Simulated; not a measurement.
# GePd (Pm-3m): relaxation of cell and atoms with PBE

Aim: the relaxation of cell and atoms of GePd with PBE.

Program: an electronic-structure code. These are calculated values, not measurements. Logs are shortened: lines on timing, memory, paths and dates and some standing lists are left out, and cuts for length are marked.

### Step 1. The structure

Symmetry: Pm-3m, No. 221, cubic system. Conventional cell: a = 3.172 Å, b = 3.172 Å, c = 3.172 Å, α = 90.00°, β = 90.00°, γ = 90.00°. Ge (site symmetry m-3m) has 8 Pd at 2.75 Å as nearest neighbours. Around Pd (site symmetry m-3m) lie 8 Ge at 2.75 Å.

The cell was built by a generator and needn't be a form met in nature.

### Step 2. Relaxation of cell and atoms, PBE

File input.yaml:

```yaml
crystal:
  lattice:
    - [3.17167, 0.0, 0.0]
    - [0.0, 3.17167, 0.0]
    - [0.0, 0.0, 3.17167]
  atoms:
    - { symbol: Ge, position: [0.0, 0.0, 0.0] }
    - { symbol: Pd, position: [0.5, 0.5, 0.5] }
hamiltonian:
  xc: pbe
  pseudopotentials: { kind: paw }
kpoints:
  mp_grid: { grid: [8, 8, 8] }
scf:
  occupations: { method: fermi_dirac, width: 0.05 }
output:
  forces: true
  stress: true
  eigenvalues: true
relax:
  f_tol: 0.01
  max_steps: 40
  cell: { stress_tol: 0.05 }
```

Potentials or basis: built-in PAW.

Launch:

```bash
$ dft run input.yaml --threads 2 --pin off --max-ram 5632MiB --backend cpu --events-out ev --progress --plain --runs-dir out
```

Standard output:

```text
Warning: RAYON_NUM_THREADS=2 ignored (pool sized by the plan → 2); use --threads N
Engine: dft, aarch64-unknown-linux-gnu
Pseudopotentials: kind: paw
Pseudopotential: Ge, paw, valence charge 14, recommended cutoff 420 eV (normal), Ge.paw
Pseudopotential: Pd, paw, valence charge 18, recommended cutoff 420 eV (normal), Pd.paw
Functional definition: PBE
  parameter kappa = 0.804
  parameter beta = 0.06672455060314922
  exchange = pbe_x(kappa = kappa, mu = beta*pi^2/3)
  correlation = pbe_c(beta = beta)
Crystal: 2 atoms, lattice volume = 31.905 Å³
Basis set: ecut = 420 eV, 619 PW (Γ), exchange–correlation on 48×48×48 points (8 copies of the dense FFT grid, shifted against one another)
Bands: 20, of which v1, the nominal top of the filled ones, is band 16 counted from 1 (15 counted from 0)
Symmetry: 48 space group operations
Space group: Pm-3m (ITA 221), of the structure as read, at distance tolerance 3.2e-5 Å
k-points: 35 of 512
Non-local potential: Ge, projectors of the file, l = 0: 2, l = 1: 2, l = 2: 3, l = 3: 1
Non-local potential: Pd, projectors of the file, l = 0: 2, l = 1: 2, l = 2: 2, l = 3: 1
PAW form: soft (Blöchl's): semilocal exchange-correlation on the pseudo side does not see the compensation charge
PAW one-centre angular grid: Ge, 590 points (default); XC on 64 Gauss nodes
PAW one-centre angular grid: Pd, 590 points (default); XC on 64 Gauss nodes
Initial density: superposition of atomic densities (neutral atoms: chi_scale 0, normalization atom), corrected by the library's trained network
Initial wavefunctions: pseudopotential atomic-orbital guess
Functional: x = pbe(κ = 0.804, μ = 0.2195149727645171), c = pbe(β = 0.06672455060314922)
SCF iter   1: F=—  HF=-11268.344478 eV  |F-HF|=—  |Δ(HF+E_count)|=         —  Δρ=1.87e-3  dr2=8.00e-4  ethr=1.77e-3  ⟨swp⟩=5.6  Hψ=3158  notcnv=0
preconditioner: auto → none  [metal: Δε(μ)=0.138 eV  Ē_g=17.900 eV  σ=0.050 eV  W_gap=0.46  n_scr=6 (ndim 8)  ℏωp=32.2 eV  f_vac=0.000  D(μ)=0.62/eV (n_scr^D=0)  sad-step TF]
SCF iter   2: F=—  HF=-11268.345077 eV  |F-HF|=—  |Δ(HF+E_count)|=   5.99e-4  Δρ=1.09e-3  dr2=3.28e-4  ethr=2.50e-6  ⟨swp⟩=1.9  Hψ=1159  notcnv=0
SCF iter   3: F=—  HF=-11268.345120 eV  |F-HF|=—  |Δ(HF+E_count)|=   4.29e-5  Δρ=2.19e-4  dr2=1.46e-5  ethr=1.03e-6  ⟨swp⟩=2.4  Hψ=899  notcnv=0
SCF iter   4: F=—  HF=-11268.345088 eV  |F-HF|=—  |Δ(HF+E_count)|=   3.21e-5  Δρ=6.83e-5  dr2=3.33e-7  ethr=4.55e-8  ⟨swp⟩=3.0  Hψ=1262  notcnv=0
iter 5 did not close the SCF: its close was put off for the readings that it lacked (scf_convergence_deferred on its scf_iter line)
SCF iter   5: F=-11268.345089 eV  HF=-11268.345089 eV  |F-HF|=5.20e-8  |Δ(HF+E_count)|=   5.77e-7  Δρ=1.03e-5  dr2=1.50e-8  ethr=1.04e-9  ⟨swp⟩=2.1  Hψ=1068  notcnv=0
SCF iter   6: F=-11268.345089 eV  HF=-11268.345089 eV  |F-HF|=3.08e-9  |Δ(HF+E_count)|=   2.06e-8  Δρ=4.35e-6  dr2=3.17e-9  ethr=4.69e-11  ⟨swp⟩=2.1  Hψ=2469  notcnv=0
SCF 1 converged in 6 iterations: F = -11268.345089 eV  dr2 = 3.17e-9
relax step   1: F+E_penalty+E_count = -11268.34508861 eV  Δ(F+E_penalty+E_count) = +0.000e0 eV  max|allowed force component| = 8.138e-29 eV/Å  Δτ_max = 0.0000 Å  P = +0.319 GPa  Ω = 31.905 Å³  (6 SCF iters, dr2 threshold 1.00e-7 eV, accepted)
Crystal: 2 atoms, lattice volume = 32.036 Å³
Initial density: handed on by an earlier stage of this run
Initial wavefunctions: those handed on with the density
iter 1 solved again at ethr=7.32e-7 eV; its pass at ethr=3.10e-3 eV (dr2=2.34e-4 eV) is discarded
SCF iter   1: F=—  HF=-11268.345191 eV  |F-HF|=—  |Δ(HF+E_count)|=         —  Δρ=7.13e-4  dr2=2.72e-4  ethr=7.32e-7  ⟨swp⟩=2.6  Hψ=3548  notcnv=0
preconditioner: auto → none  [insulator: Δε(μ)=0.149 eV  Ē_g=17.863 eV  σ=0.050 eV  W_gap=0.51  n_scr=6 (ndim 8)  ℏωp=32.1 eV  f_vac=0.000  D(μ)=0.61/eV (n_scr^D=0)  ε∞_Penn≈4.2]
SCF iter   2: F=—  HF=-11268.345146 eV  |F-HF|=—  |Δ(HF+E_count)|=   4.54e-5  Δρ=2.28e-4  dr2=2.75e-5  ethr=7.32e-7  ⟨swp⟩=2.0  Hψ=747  notcnv=0
SCF iter   3: F=—  HF=-11268.345102 eV  |F-HF|=—  |Δ(HF+E_count)|=   4.39e-5  Δρ=6.62e-5  dr2=2.20e-6  ethr=8.60e-8  ⟨swp⟩=1.5  Hψ=754  notcnv=0
iter 4 did not close the SCF: its close was put off for the readings that it lacked (scf_convergence_deferred on its scf_iter line)
SCF iter   4: F=-11268.345101 eV  HF=-11268.345101 eV  |F-HF|=3.87e-9  |Δ(HF+E_count)|=   3.75e-7  Δρ=9.59e-6  dr2=9.58e-9  ethr=6.88e-9  ⟨swp⟩=2.1  Hψ=898  notcnv=0
iter 5 did not close the SCF: its close was put off for the readings that it lacked (scf_convergence_deferred on its scf_iter line)
SCF iter   5: F=-11268.345101 eV  HF=-11268.345101 eV  |F-HF|=1.60e-9  |Δ(HF+E_count)|=   3.16e-9  Δρ=4.86e-6  dr2=1.90e-9  ethr=2.99e-11  ⟨swp⟩=2.0  Hψ=1071  notcnv=0
SCF iter   6: F=-11268.345101 eV  HF=-11268.345101 eV  |F-HF|=3.60e-10  |Δ(HF+E_count)|=  2.60e-10  Δρ=1.13e-6  dr2=1.48e-10  ethr=5.94e-12  ⟨swp⟩=1.1  Hψ=1874  notcnv=0
SCF 2 converged in 6 iterations: F = -11268.345101 eV  dr2 = 1.48e-10
relax step   2: F+E_penalty+E_count = -11268.34510135 eV  Δ(F+E_penalty+E_count) = -1.274e-5 eV  max|allowed force component| = 5.292e-30 eV/Å  Δτ_max = 0.0000 Å  P = -0.187 GPa  Ω = 32.036 Å³  energy of the carried Pulay correction = -4.021e-5 eV  (6 SCF iters, dr2 threshold 2.00e-7 eV, accepted)
Crystal: 2 atoms, lattice volume = 31.988 Å³
iter 1 solved again at ethr=1.02e-7 eV; its pass at ethr=3.10e-3 eV (dr2=3.25e-5 eV) is discarded
SCF iter   1: F=—  HF=-11268.345180 eV  |F-HF|=—  |Δ(HF+E_count)|=         —  Δρ=2.65e-4  dr2=3.73e-5  ethr=1.02e-7  ⟨swp⟩=2.7  Hψ=3565  notcnv=0
preconditioner: auto → none  [metal: Δε(μ)=0.145 eV  Ē_g=17.874 eV  σ=0.050 eV  W_gap=0.49  n_scr=6 (ndim 8)  ℏωp=32.2 eV  f_vac=0.000  D(μ)=0.61/eV (n_scr^D=0)]
SCF iter   2: F=—  HF=-11268.345146 eV  |F-HF|=—  |Δ(HF+E_count)|=   3.46e-5  Δρ=8.46e-5  dr2=3.78e-6  ethr=1.02e-7  ⟨swp⟩=1.9  Hψ=751  notcnv=0
SCF iter   3: F=—  HF=-11268.345145 eV  |F-HF|=—  |Δ(HF+E_count)|=   9.61e-7  Δρ=2.45e-5  dr2=3.05e-7  ethr=1.18e-8  ⟨swp⟩=1.5  Hψ=739  notcnv=0
iter 4 did not close the SCF: its close was put off for the readings that it lacked (scf_convergence_deferred on its scf_iter line)
SCF iter   4: F=-11268.345145 eV  HF=-11268.345145 eV  |F-HF|=3.24e-10  |Δ(HF+E_count)|=   5.22e-8  Δρ=3.51e-6  dr2=1.11e-9  ethr=9.52e-10  ⟨swp⟩=2.1  Hψ=869  notcnv=0
iter 5 did not close the SCF: its close was put off for the readings that it lacked (scf_convergence_deferred on its scf_iter line)
SCF iter   5: F=-11268.345145 eV  HF=-11268.345145 eV  |F-HF|=6.51e-10  |Δ(HF+E_count)|=   1.05e-9  Δρ=1.50e-6  dr2=2.51e-10  ethr=3.47e-12  ⟨swp⟩=2.0  Hψ=1090  notcnv=0
SCF iter   6: F=-11268.345145 eV  HF=-11268.345145 eV  |F-HF|=3.64e-11  |Δ(HF+E_count)|=  2.29e-10  Δρ=2.99e-7  dr2=1.51e-11  ethr=1.00e-12  ⟨swp⟩=1.0  Hψ=1862  notcnv=0
SCF 3 converged in 6 iterations: F = -11268.345145 eV  dr2 = 1.51e-11
relax step   3: F+E_penalty+E_count = -11268.34514472 eV  Δ(F+E_penalty+E_count) = -4.337e-5 eV  max|allowed force component| = 9.177e-29 eV/Å  Δτ_max = 0.0000 Å  P = -0.001 GPa  Ω = 31.988 Å³  energy of the carried Pulay correction = -2.532e-5 eV  (6 SCF iters, dr2 threshold 8.78e-8 eV, accepted)
Initial wavefunctions: pseudopotential atomic-orbital guess (no wavefunctions were taken with the density)
iter 1 solved again at ethr=1.29e-8 eV; its pass at ethr=3.10e-3 eV (dr2=4.13e-6 eV) is discarded
SCF iter   1: F=—  HF=-11268.345187 eV  |F-HF|=—  |Δ(HF+E_count)|=         —  Δρ=2.55e-6  dr2=4.22e-10  ethr=1.29e-8  ⟨swp⟩=3.3  Hψ=4859  notcnv=0
SCF iter   2: F=—  HF=-11268.345157 eV  |F-HF|=—  |Δ(HF+E_count)|=   2.99e-5  Δρ=1.33e-6  dr2=1.95e-10  ethr=1.32e-12  ⟨swp⟩=3.0  Hψ=1431  notcnv=0
SCF iter   3: F=—  HF=-11268.345157 eV  |F-HF|=—  |Δ(HF+E_count)|=    0.00e0  Δρ=4.75e-7  dr2=1.36e-11  ethr=1.00e-12  ⟨swp⟩=2.0  Hψ=919  notcnv=0
iter 4 did not close the SCF: its close was put off for the readings that it lacked (scf_convergence_deferred on its scf_iter line)
SCF iter   4: F=-11268.345157 eV  HF=-11268.345157 eV  |F-HF|=3.64e-12  |Δ(HF+E_count)|=  1.46e-11  Δρ=8.17e-8  dr2=2.09e-12  ethr=1.00e-12  ⟨swp⟩=1.0  Hψ=700  notcnv=0
iter 5 did not close the SCF: its close was put off for the readings that it lacked (scf_convergence_deferred on its scf_iter line)
SCF iter   5: F=-11268.345157 eV  HF=-11268.345157 eV  |F-HF|=0.00e0  |Δ(HF+E_count)|=    0.00e0  Δρ=2.92e-8  dr2=1.97e-13  ethr=1.00e-12  ⟨swp⟩=1.0  Hψ=700  notcnv=0
iter 6 did not close the SCF: its close was put off for the readings that it lacked (scf_convergence_deferred on its scf_iter line)
SCF iter   6: F=-11268.345157 eV  HF=-11268.345157 eV  |F-HF|=1.82e-12  |Δ(HF+E_count)|=  3.64e-12  Δρ=9.44e-9  dr2=2.07e-14  ethr=1.00e-12  ⟨swp⟩=1.0  Hψ=700  notcnv=0
iter 7 did not close the SCF: its close was put off for the readings that it lacked (scf_convergence_deferred on its scf_iter line)
SCF iter   7: F=-11268.345157 eV  HF=-11268.345157 eV  |F-HF|=0.00e0  |Δ(HF+E_count)|=    0.00e0  Δρ=1.38e-9  dr2=3.83e-16  ethr=1.00e-12  ⟨swp⟩=1.0  Hψ=700  notcnv=0
SCF iter   8: F=-11268.345157 eV  HF=-11268.345157 eV  |F-HF|=5.46e-12  |Δ(HF+E_count)|=  1.82e-12  Δρ=9.90e-10  dr2=1.46e-16  ethr=1.00e-12  ⟨swp⟩=1.9  Hψ=1716  notcnv=0
SCF 4 converged in 8 iterations: F = -11268.345157 eV  dr2 = 1.46e-16
relax step   4: F+E_penalty+E_count = -11268.34515690 eV  Δ(F+E_penalty+E_count) = -1.218e-5 eV  max|allowed force component| = 3.418e-29 eV/Å  Δτ_max = 0.0000 Å  P = -0.001 GPa  Ω = 31.988 Å³  stress off target by 1.00e-3 GPa  SCF on the basis re-selected at this cell (its energy is not comparable with the rows above)  (8 SCF iters)
basis re-selected at this cell: Δ(F+E_penalty+E_count) = -1.218e-5 eV, ΔP = -0.000 GPa vs the last step (what re-selecting the basis moved, of the pressure what is left beyond the Pulay correction that the steps carried, after the strain that the cell walked since its last selection, with what the two solves' SCF thresholds leave and, on support functions, any second-order correction that the steps lacked; it is no measure of the basis error at this ecutwfc). This SCF's stress stands 1.00e-3 GPa from its target on what of the cell is left free (relax.cell.stress_tol is 5.00e-2 GPa) and its largest allowed force component is 3.42e-29 eV/Å (relax.f_tol is 1.00e-2 eV/Å): within both
SCF converged after 8 iterations
Free energy (F): -11268.345157 eV
Harris-Foulkes:  -11268.345157 eV  (|F-HF|=5.46e-12)
Internal energy: -11268.339473 eV  (E = F + TS)
E sigma→0 (E₀):  -11268.342315 eV
Entropy (-TS):   -0.005684 eV (-2.842 meV/atom)
Fermi energy:    16.188225 eV
--- Per-component energies (eV) ---
  E_band       = -257.022603
  E_kinetic    = 625.638941
  E_local      = -3902.970227  (includes V_loc(G=0)·N_el)
  E_nonlocal   = 634.359805
  E_hartree    = 1651.256697
  E_xc         = -244.636693
  E_vxc        = -276.728625  (∫ρ·V_xc dr)
  E_paw        = -5768.942914  (= ΣΔE_a)
  E_vpaw       = -639.836433  (= ΣTr[D̂ρ^β])
  E_aug_tail   = 0.000541  (compensation charges beyond the density's cutoff)
  E_ewald      = -4263.045624
  E_smearing   = -0.005684  (= −TS)
  E_closure    = -0.000000  (closes the sum)
  Σ components = -11268.345157   (vs F -11268.345157, Δ=0.00e0)
--- Forces (eV/Å), atoms counted from 1 ---
  atom   1  Ge    -0.00000000    -0.00000000    -0.00000000
  atom   2  Pd     0.00000000    -0.00000000     0.00000000
  max |Σ_I F_I| component: 6.94e-29 eV/Å
--- Stress (GPa, compression-positive) ---
       -0.001000      -0.000000      -0.000000
       -0.000000      -0.001000       0.000000
       -0.000000       0.000000      -0.001000
  P = ⅓ Tr σ = -0.0010 GPa (-0.010 kbar)
--- Band table (eV; the first three rows and the last of 35) ---
  k-point 0: bands = ["-68.4594", "-34.1909", "-34.1909", "-34.1909", "-8.5921", "-8.5921", "-8.5407", "-8.5407", "-8.5407", "4.1728", "11.9531", "11.9531", "13.8487", "13.8487", "13.8487", "18.4783", "18.4783", "18.4783", "22.4845", "25.5423"]
  k-point 1: bands = ["-68.4590", "-34.1977", "-34.1904", "-34.1904", "-8.5915", "-8.5842", "-8.5428", "-8.5428", "-8.5403", "4.4044", "11.9449", "11.9985", "13.6199", "13.6199", "13.8588", "17.0875", "18.9487", "18.9487", "23.3004", "25.3536"]
  k-point 2: bands = ["-68.4582", "-34.2139", "-34.1891", "-34.1891", "-8.5901", "-8.5651", "-8.5477", "-8.5477", "-8.5394", "5.0759", "11.5469", "12.1114", "13.1672", "13.1672", "13.8832", "15.4425", "20.1182", "20.1182", "23.9181", "24.8914"]
  k-point 34: bands = ["-68.4523", "-34.2277", "-34.2277", "-34.2277", "-8.5726", "-8.5726", "-8.5726", "-8.5064", "-8.5064", "10.5375", "10.5375", "10.5375", "11.1027", "14.6357", "14.6357", "19.2641", "19.2641", "19.2641", "19.4027", "19.4027"]
--- Relaxed structure (3 steps of the walk, 3 accepted, 1 SCFs on fresh bases) ---
  F+E_penalty+E_count = -11268.34515690 eV   max|allowed force component| = 3.418e-29 eV/Å   (the final SCF, on the basis selected at the relaxed cell)
  cell:  # Å, volume = 31.9876 Å³
    - [3.174391041100236, 3.2098832406453924e-34, -3.209883240645393e-35]
    - [3.5308715647099323e-34, 3.174391041100236, 6.419766481290786e-35]
    - [-3.209883240645393e-35, 6.419766481290786e-35, 3.174391041100236]
  atoms:
    - { symbol: Ge, position: [7.716868309099346e-35, 8.85542264977923e-36, 1.265060378536274e-36] }
    - { symbol: Pd, position: [0.49999999999999994, 0.49999999999999994, 0.49999999999999994] }
```

Wall time 2.7 s (2 threads of Arm Neoverse V2, shared host); peak memory 0.31 GiB.

Results:

- Free energy: -11268.3452 eV
- Relaxed volume: 15.99 Å³/atom
- Relaxed cell: a = 3.174 Å, b = 3.174 Å, c = 3.174 Å, α = 90.00°, β = 90.00°, γ = 90.00°
- Space group after relaxing (to 0.05 Å): Pm-3m (No. 221)
- Energy gained by relaxing: 0.0 meV/atom
- Ionic steps: 4
- Pressure after relaxing: 0.0 GPa
- Band gap on the k mesh: none (metal or under the smearing width)

Final structure:
```xyz
2
Lattice="3.1744 0.0000 0.0000 0.0000 3.1744 0.0000 0.0000 0.0000 3.1744" Properties=species:S:1:pos:R:3 pbc="T T T"
Ge    0.0000    0.0000    0.0000
Pd    1.5872    1.5872    1.5872
```

Levels at points of the mesh, in eV from the Fermi level:
| k point | band 13 | band 14 | band 15 | band 16 | band 17 | band 18 | band 19 | band 20 |
| --- | --- | --- | --- | --- | --- | --- | --- | --- |
| (0.00, 0.00, 0.00) | -2.34 | -2.34 | -2.34 | 2.29 | 2.29 | 2.29 | 6.30 | 9.35 |
| (0.00, 0.00, -0.50) | -3.52 | -3.52 | -2.27 | -1.13 | 6.34 | 6.34 | 8.04 | 8.52 |
| (0.00, -0.50, -0.50) | -3.56 | -2.97 | -2.97 | -1.60 | -0.49 | 2.29 | 5.46 | 11.81 |
| (-0.50, -0.50, -0.50) | -5.09 | -1.55 | -1.55 | 3.08 | 3.08 | 3.08 | 3.21 | 3.21 |

Caveat: the plane-wave basis is chosen anew once the cell has moved, so the energies of steps on either side of that aren't comparable.
